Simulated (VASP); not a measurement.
# Ga2AsP (P-4m2) in VASP: further runs

Aim: see how the results for Ga2AsP move with the level of theory and the settings. Levels: PBE, r2SCAN. Tasks: single point.

All numbers are computed with VASP 6.6.1; they aren't measurements. Logs are shortened: lines on timing, memory, paths and dates and some standing lists are left out, and cuts for length are marked.

**1. The cell of the first run**

The structure is tetragonal, space group P-4m2 (No. 115). Conventional cell: a = 3.875 Å, b = 3.875 Å, c = 5.553 Å, α = 90.00°, β = 90.00°, γ = 90.00°. P (site symmetry -4m2) is surrounded by 4 Ga at 2.36 Å. Around Ga (site symmetry 2mm) lie 2 P at 2.36 Å and 2 As at 2.41 Å. As (site symmetry -4m2) has 4 Ga at 2.41 Å as nearest neighbours.

The cell was built by a generator and needn't be a form met in nature.

**2. Single point, PBE (biaxial_xy strain -1.4%)**

File INCAR:

```
PREC = Accurate ; ENCUT = 520
EDIFF = 1E-6 ; ISMEAR = -1
SIGMA = 0.02 ; LREAL = False
LASPH = True ; NELM = 100
ALGO = Normal ; ISIF = 2
LWAVE = False ; LCHARG = False
GGA = PE ; NBANDS = 26
```

File KPOINTS:

```
regular mesh
0
Gamma
  6 6 6
```

File POSCAR:

```
Ga2AsP
1.0
    3.8747168778      0.0000000000      0.0000000000
    0.0000000000      3.8747168778      0.0000000000
    0.0000000000      0.0000000000      5.5531814462
P Ga As
1 2 1
Direct
    0.0000000000      0.0000000000      0.0000000000
    0.0000000000      0.5000000000      0.7586261720
    0.5000000000      0.0000000000      0.2413738280
    0.5000000000      0.5000000000      0.5000000000
```

Potentials or basis: VASP PAW PBE potentials, release 64 (P, Ga_d, As).

Started as:

```bash
> cat potpaw_PBE.64/P/POTCAR potpaw_PBE.64/Ga_d/POTCAR potpaw_PBE.64/As/POTCAR > POTCAR
> mpirun -np 1 vasp_std > vasp.out
```

OUTCAR:

```text
PREC = Accurate
   ENCUT = 520
   EDIFF = 1E-6
   ISMEAR = -1
   LREAL = False
   LASPH = True
   NELM = 100
   ISIF = 2
   GGA = PE

 ion  position               nearest neighbor table
   1  0.000  0.000  0.000-   2 2.36   3 2.36   2 2.36   3 2.36
   2  0.000  0.500  0.759-   1 2.36   1 2.36   4 2.41   4 2.41
   3  0.500  0.000  0.241-   1 2.36   1 2.36   4 2.41   4 2.41
   4  0.500  0.500  0.500-   2 2.41   3 2.41   3 2.41   2 2.41

  LATTYP: Found a simple tetragonal cell.
 ALAT       =     3.8747168778
 C/A-ratio  =     1.4331837967

  Lattice vectors:

 A1 = (   3.8747168778,   0.0000000000,   0.0000000000)
 A2 = (   0.0000000000,   3.8747168778,   0.0000000000)
 A3 = (   0.0000000000,   0.0000000000,   5.5531814462)

Analysis of symmetry for initial positions (statically):
=====================================================================
 Subroutine PRICEL returns:
 Original cell was already a primitive cell.

 Routine SETGRP: Setting up the symmetry group for a
 simple tetragonal supercell.

 Subroutine GETGRP returns: Found  8 space group operations
 (whereof  8 operations were pure point group operations)
 out of a pool of 16 trial point group operations.

The static configuration has the point symmetry D_2d.

Analysis of symmetry for dynamics (positions and initial velocities):
=====================================================================
 Subroutine PRICEL returns:
 Original cell was already a primitive cell.

 Routine SETGRP: Setting up the symmetry group for a
 simple tetragonal supercell.

 Subroutine GETGRP returns: Found  8 space group operations
 (whereof  8 operations were pure point group operations)
 out of a pool of 16 trial point group operations.

The dynamic configuration has the point symmetry D_2d.

 Subroutine INISYM returns: Found  8 space group operations
 (whereof  8 operations are pure point group operations),
 and found     1 'primitive' translations

----------------------------------------------------------------------------------------

                                     Primitive cell

  volume of cell :      83.3723

  direct lattice vectors                    reciprocal lattice vectors
     3.874716878  0.000000000  0.000000000     0.258083373  0.000000000  0.000000000
     0.000000000  3.874716878  0.000000000     0.000000000  0.258083373  0.000000000
     0.000000000  0.000000000  5.553181446     0.000000000  0.000000000  0.180076954

  length of vectors
     3.874716878  3.874716878  5.553181446     0.258083373  0.258083373  0.180076954

  position of ions in fractional coordinates (direct lattice)
     0.000000000  0.000000000  0.000000000
     0.000000000  0.500000000  0.758626172
     0.500000000  0.000000000  0.241373828
     0.500000000  0.500000000  0.500000000

  ion indices of the primitive-cell ions
   primitive index   ion index
                 1           1
                 2           2
                 3           3
                 4           4

----------------------------------------------------------------------------------------

 KPOINTS: regular mesh

Automatic generation of k-mesh.
 Grid dimensions read from file:
 generate k-points for:    6    6    6

 Generating k-lattice:

  Cartesian coordinates                     Fractional coordinates (reciprocal lattice)
     0.043013895  0.000000000  0.000000000     0.166666667  0.000000000  0.000000000
     0.000000000  0.043013895  0.000000000     0.000000000  0.166666667  0.000000000
     0.000000000  0.000000000  0.030012826     0.000000000  0.000000000  0.166666667

  Length of vectors
     0.043013895  0.043013895  0.030012826

  Shift w.r.t. Gamma in fractional coordinates (k-lattice)
     0.000000000  0.000000000  0.000000000

 Subroutine IBZKPT returns following result:
 ===========================================

 Found     40 irreducible k-points:

 Following reciprocal coordinates:
            Coordinates               Weight
  0.000000  0.000000  0.000000      1.000000
  0.166667  0.000000  0.000000      4.000000
  0.333333  0.000000  0.000000      4.000000
  0.500000  0.000000  0.000000      2.000000
  0.166667  0.166667  0.000000      4.000000
  0.333333  0.166667  0.000000      8.000000
[... 16 lines left out ...]
  0.333333  0.000000  0.333333      8.000000
  0.500000  0.000000  0.333333      4.000000
 [... further k-points ...]
   k-points           NKPTS =     40   k-points in BZ     NKDIM =     40   number of bands    NBANDS=     26
   number of dos      NEDOS =    301   number of ions     NIONS =      4
   total plane-waves  NPLWV =  37800
   dimension x,y,z NGX =    30 NGY =   30 NGZ =   42
   dimension x,y,z NGXF=    60 NGYF=   60 NGZF=   84
   ions per type =               1   2   1
   NGX,Y,Z   is equivalent  to a cutoff of  12.87, 12.87, 12.57 a.u.
   NGXF,Y,Z  is equivalent  to a cutoff of  25.74, 25.74, 25.15 a.u.
 SYSTEM =  unknown system
   PREC   = accura    normal or accurate (medium, high low for compatibility)
   ISTART =      0    job   : 0-new  1-cont  2-samecut
   ICHARG =      2    charge: 1-file 2-atom 10-const
   ISPIN  =      1    spin polarized calculation?
   LNONCOLLINEAR =      F non collinear calculations
   LSORBIT =      F    spin-orbit coupling
   LASPH  =      T    aspherical Exc in radial PAW
   ENCUT  =  520.0 eV  38.22 Ry    6.18 a.u.   7.20  7.20 10.33*2*pi/ulx,y,z
   NELM   =    100;   NELMIN=  2; NELMDL= -5     # of ELM steps
   EDIFF  = 0.1E-05   stopping-criterion for ELM
   LREAL  =      F    real-space projection
   EDIFFG = 0.1E-04   stopping-criterion for IOM
   NSW    =      0    number of steps for IOM
   IBRION =     -1    ionic relax: 0-MD 1-quasi-New 2-CG
   NFREE  =      0    steps in history (QN), initial steepest desc. (CG)
   ISIF   =      2    stress and relaxation
   ISYM   =      2    0-nonsym 1-usesym 2-fastsym
   POTIM  = 0.5000    time-step for ionic-motion
   TEBEG  =    0.0;   TEEND  =   0.0 temperature during run
   PSTRESS=    0.0 pullay stress
   NELECT =      36.0000    total number of electrons
   NUPDOWN=      -1.0000    fix difference up-down
   EMIN   =  10.00;   EMAX   =-10.00  energy-range for DOS
   EFERMI =   0.00;   METHOD = LEGACY
   ISMEAR =    -1;   SIGMA  =   0.02  broadening in eV -4-tet -1-fermi 0-gaus
   EFERMI_NEDOS =   21; number of points for ismear=-14 and -15
   IALGO  =     38    algorithm
   IMIX   =      4    mixing-type and parameters
     AMIX     =   0.40;   BMIX     =  1.00
     AMIX_MAG =   1.60;   BMIX_MAG =  1.00
  volume/ion in A,a.u.               =      20.84       140.66
  Fermi-wavevector in a.u.,A,eV,Ry     =   1.237376  2.338302 20.831875  1.531100
  Thomas-Fermi vector in A             =   2.371946
   LORBIT       =      0    0 simple, 1 ext, 2 COOP (PROOUT), +10 PAW based schemes
   GGA     = PE    functional components
   LHFCALC =     F    Hartree Fock is set to
   AEXX    =    0.0000 exact exchange contribution
   IVDW    =     0    specifies the selected vdW correction
   LEPSILON=     F    determine dielectric tensor
   LRPA    =     F    only Hartree local field effects (RPA)
 non-spin polarized calculation
  energy-cutoff  :      520.00
  volume of cell :       83.37
 maximum number of plane-waves:      2262
 NGX is ok and might be reduce to    30
   NGX = 15   NGY = 15   NGZ = 21

 number of electron      35.9999992 magnetization

 Free energy of the ion-electron system (eV)
  ---------------------------------------------------
  ext. energy  EPLUGINS =         0.00000000
  ---------------------------------------------------
  free energy    TOTEN  =       -17.26223937 eV

  energy without entropy =      -17.26223937  energy(sigma->0) =      -17.26223937

 E-fermi :   5.0657     XC(G=0):  -9.8284

 val. band max:        4.5960670525   @ k =   0.0000   0.0000   0.0000
 cond. band min:       5.7591038537   @ k =   0.5000   0.5000   0.0000
 fundamental gap:      1.1630368011
 Fermi energy:         5.0657127392

 k-point     1 :       0.0000    0.0000    0.0000
  band No.  band energies     occupation
      1     -10.3216      2.00000
      2     -10.2000      2.00000
      3     -10.1973      2.00000
      4     -10.1973      2.00000
      5     -10.1357      2.00000
      6     -10.1357      2.00000
[... 18 lines left out ...]
     25      12.7895      0.00000
     26      14.4058      0.00000

 k-point     2 :       0.1667    0.0000    0.0000
  band No.  band energies     occupation
      1     -10.3145      2.00000
      2     -10.2165      2.00000
      3     -10.1930      2.00000
      4     -10.1929      2.00000
      5     -10.1463      2.00000
      6     -10.1397      2.00000
[... 18 lines left out ...]
     25      13.1221      0.00000
     26      13.5958      0.00000

 k-point     3 :       0.3333    0.0000    0.0000
  band No.  band energies     occupation
      1     -10.3005      2.00000
      2     -10.2535      2.00000
      3     -10.1814      2.00000
      4     -10.1806      2.00000
      5     -10.1604      2.00000
      6     -10.1506      2.00000
[... 18 lines left out ...]
     25      11.7363      0.00000
     26      12.2898      0.00000

 k-point     4 :       0.5000    0.0000    0.0000
  band No.  band energies     occupation
      1     -10.2870      2.00000
      2     -10.2784      2.00000
      3     -10.1757      2.00000
      4     -10.1673      2.00000
      5     -10.1656      2.00000
      6     -10.1644      2.00000
[... 18 lines left out ...]
     25      10.5187      0.00000
     26      10.8929      0.00000

 k-point     5 :       0.1667    0.1667    0.0000
  band No.  band energies     occupation
      1     -10.3098      2.00000
      2     -10.2374      2.00000
      3     -10.1850      2.00000
      4     -10.1829      2.00000
      5     -10.1538      2.00000
      6     -10.1408      2.00000
[... 18 lines left out ...]
     25      11.8444      0.00000
     26      12.1173      0.00000

 k-point     6 :       0.3333    0.1667    0.0000
  band No.  band energies     occupation
      1     -10.3031      2.00000
      2     -10.2697      2.00000
      3     -10.1717      2.00000
      4     -10.1698      2.00000
      5     -10.1619      2.00000
      6     -10.1447      2.00000
[... 427 lines left out ...]
 k-point    21 :       0.0000    0.0000    0.3333
  band No.  band energies     occupation
      1     -10.2975      2.00000
      2     -10.2386      2.00000
      3     -10.1829      2.00000
      4     -10.1829      2.00000
      5     -10.1512      2.00000
      6     -10.1512      2.00000
[... 18 lines left out ...]
     25      11.9845      0.00000
     26      12.7805      0.00000

 k-point    22 :       0.1667    0.0000    0.3333
  band No.  band energies     occupation
      1     -10.2942      2.00000
      2     -10.2452      2.00000
      3     -10.1850      2.00000
      4     -10.1817      2.00000
      5     -10.1589      2.00000
      6     -10.1546      2.00000
[... 18 lines left out ...]
     25      11.0649      0.00000
     26      11.8563      0.00000

 k-point    23 :       0.3333    0.0000    0.3333
  band No.  band energies     occupation
      1     -10.2917      2.00000
      2     -10.2675      2.00000
      3     -10.1812      2.00000
      4     -10.1782      2.00000
      5     -10.1680      2.00000
      6     -10.1627      2.00000
[... 18 lines left out ...]
     25      11.6764      0.00000
     26      12.2869      0.00000

 k-point    24 :       0.5000    0.0000    0.3333
  band No.  band energies     occupation
      1     -10.2916      2.00000
      2     -10.2811      2.00000
      3     -10.1788      2.00000
      4     -10.1738      2.00000
      5     -10.1696      2.00000
      6     -10.1692      2.00000
[... 18 lines left out ...]
     25      12.5775      0.00000
     26      12.9560      0.00000

 [... further k-points ...]

------------------------ aborting loop because EDIFF is reached ----------------------------------------

  FORCE on cell =-STRESS in cart. coord.  units (eV):
  Direction    XX          YY          ZZ          XY          YZ          ZX
  --------------------------------------------------------------------------------------
  -------------------------------------------------------------------------------------
  Total        2.8943749      2.8943749      2.3667016      0.0000000      0.0000000      0.0000000
  in kB       55.6216102     55.6216102     45.4812385      0.0000000      0.0000000      0.0000000
  external PRESSURE =      52.2414863 kB  Pullay stress =       0.0000000 kB

 VOLUME and BASIS-vectors are now :
 -----------------------------------------------------------------------------
  energy-cutoff  :      520.00
  volume of cell :       83.37
      direct lattice vectors                 reciprocal lattice vectors
     3.874716878  0.000000000  0.000000000     0.258083373  0.000000000  0.000000000
     0.000000000  3.874716878  0.000000000     0.000000000  0.258083373  0.000000000
     0.000000000  0.000000000  5.553181446     0.000000000  0.000000000  0.180076954

 POSITION                                       TOTAL-FORCE (eV/Angst)
 -----------------------------------------------------------------------------------
      0.00000      0.00000      0.00000         0.000000      0.000000     -0.000000
      0.00000      1.93736      4.21279         0.000000      0.000000      0.077298
      1.93736      0.00000      1.34039         0.000000      0.000000     -0.077298
      1.93736      1.93736      2.77659         0.000000     -0.000000     -0.000000
 -----------------------------------------------------------------------------------
    total drift:                                0.000000      0.000000     -0.000000

  FREE ENERGIE OF THE ION-ELECTRON SYSTEM (eV)
  ---------------------------------------------------
  free  energy   TOTEN  =       -17.2622393665 eV

  energy  without entropy=      -17.2622393665  energy(sigma->0) =      -17.26223937
```

Wall time 40 s (1 thread of Intel Xeon 6975P-C (Granite Rapids), shared host); peak memory 0.23 GiB.

What came out:

| Property | Result |
| --- | --- |
| Free energy | -17.2622 eV |
| Pressure | 5.2 GPa |
| Largest force | 0.077 eV/Å |
| Band gap on the k mesh | 1.16 eV, indirect (least direct gap 1.26 eV) |

Forces in eV/Å, atoms in the order of the input:
```
P    0.000  0.000  0.000
Ga   0.000  0.000  0.077
Ga   0.000  0.000 -0.077
As   0.000  0.000  0.000
```

Levels at points of the mesh, in eV from the valence-band top:
```tsv
k point	band 16	band 17	band 18	band 19	band 20	band 21
(0.00, 0.00, 0.00)	-0.12	0.00	0.00	1.26	1.55	1.69
(0.50, 0.00, 0.00)	-3.58	-1.55	-0.96	2.75	3.29	5.57
(0.50, 0.50, 0.00)	-2.86	-2.86	-2.73	1.16	1.62	1.62
(0.00, 0.00, 0.50)	-2.03	-1.49	-1.49	1.85	2.22	3.47
(0.50, 0.00, 0.50)	-1.31	-1.26	-0.86	1.31	1.36	4.34
(0.50, 0.50, 0.50)	-3.73	-3.59	-3.55	4.55	4.62	4.69
```

A k mesh can miss the band edges.

**3. Single point, r2SCAN (uniaxial_x strain -0.7%)**

File POSCAR:

```
Ga2AsP
1.0
    3.9034155722      0.0000000000      0.0000000000
    0.0000000000      3.9313280010      0.0000000000
    0.0000000000      0.0000000000      5.5531814462
P Ga As
1 2 1
Direct
    0.0000000000      0.0000000000     -0.0005039062
    0.0000000000      0.5000000000      0.7590366110
    0.5000000000      0.0000000000      0.2419316519
    0.5000000000      0.5000000000      0.4995356433
```

File INCAR.step1:

```
PREC = Accurate
ENCUT = 520
ISMEAR = 0
SIGMA = 0.01
LREAL = F
LASPH = T
NELM = 100
NBANDS = 26
GGA = PE
ALGO = Normal
EDIFF = 1E-4
LWAVE = T
LCHARG = F
```

File INCAR.step2:

```
PREC = Accurate
ENCUT = 520
EDIFF = 1E-6
ISMEAR = 0
SIGMA = 0.01
LREAL = F
LASPH = T
NELM = 100
ALGO = Normal
ISIF = 2
LWAVE = F
LCHARG = F
METAGGA = R2SCAN
LMIXTAU = T
NBANDS = 26
ISTART = 1
```

KPOINTS is that of step 2.

Potentials or basis: VASP PAW PBE potentials, release 64 (P, Ga_d, As).

Started as:

```bash
> cat potpaw_PBE.64/P/POTCAR potpaw_PBE.64/Ga_d/POTCAR potpaw_PBE.64/As/POTCAR > POTCAR
> cp INCAR.step1 INCAR
> mpirun -np 1 vasp_std > vasp.out
> cp INCAR.step2 INCAR
> mpirun -np 1 vasp_std > vasp.out
```

Wall time 3.5 min (1 thread of Intel Xeon 6975P-C (Granite Rapids), shared host); peak memory 0.29 GiB.

It converged, with:

```
Free energy            : -48.4747 eV
Pressure               : 0.6 GPa
Largest force          : 0.021 eV/Å
Band gap on the k mesh : 1.49 eV, indirect (least direct gap 1.56 eV)
```

Forces in eV/Å, atoms in the order of the input:
```
P    0.000  0.000  0.005
Ga   0.000  0.000  0.020
Ga   0.000  0.000 -0.021
As   0.000  0.000 -0.004
```

Stress tensor (GPa, compression positive):
```
1.22 0.00 0.00
0.00 0.23 0.00
0.00 0.00 0.45
```

Levels at points of the mesh, in eV from the valence-band top:
| k point | band 14 | band 15 | band 16 | band 17 | band 18 | band 19 | band 20 | band 21 | band 22 | band 23 |
| --- | --- | --- | --- | --- | --- | --- | --- | --- | --- | --- |
| (0.00, 0.00, 0.00) | -2.93 | -2.84 | -0.08 | -0.06 | 0.00 | 1.56 | 1.81 | 1.95 | 4.01 | 4.09 |
| (0.50, 0.00, 0.00) | -5.62 | -3.58 | -3.54 | -1.64 | -1.06 | 2.96 | 3.48 | 5.97 | 5.97 | 6.05 |
| (0.00, 0.50, 0.00) | -5.63 | -3.59 | -3.55 | -1.58 | -1.00 | 3.06 | 3.59 | 6.01 | 6.01 | 6.09 |
| (0.50, 0.50, 0.00) | -7.06 | -2.99 | -2.87 | -2.87 | -2.75 | 1.49 | 1.95 | 1.95 | 2.02 | 10.63 |
| (0.00, 0.00, 0.50) | -3.92 | -2.12 | -2.05 | -1.59 | -1.50 | 2.09 | 2.48 | 3.79 | 3.95 | 6.96 |
| (0.50, 0.00, 0.50) | -6.80 | -1.57 | -1.29 | -1.24 | -0.96 | 1.58 | 1.61 | 4.72 | 4.84 | 5.02 |
| (0.00, 0.50, 0.50) | -6.81 | -1.52 | -1.27 | -1.23 | -0.90 | 1.65 | 1.69 | 4.73 | 4.90 | 5.07 |
| (0.50, 0.50, 0.50) | -6.85 | -3.75 | -3.75 | -3.59 | -3.56 | 4.93 | 5.04 | 5.09 | 5.09 | 6.17 |

Caveat: the PAW data sets were made with another functional, which shifts forces and pressure a little. A k mesh can miss the band edges.
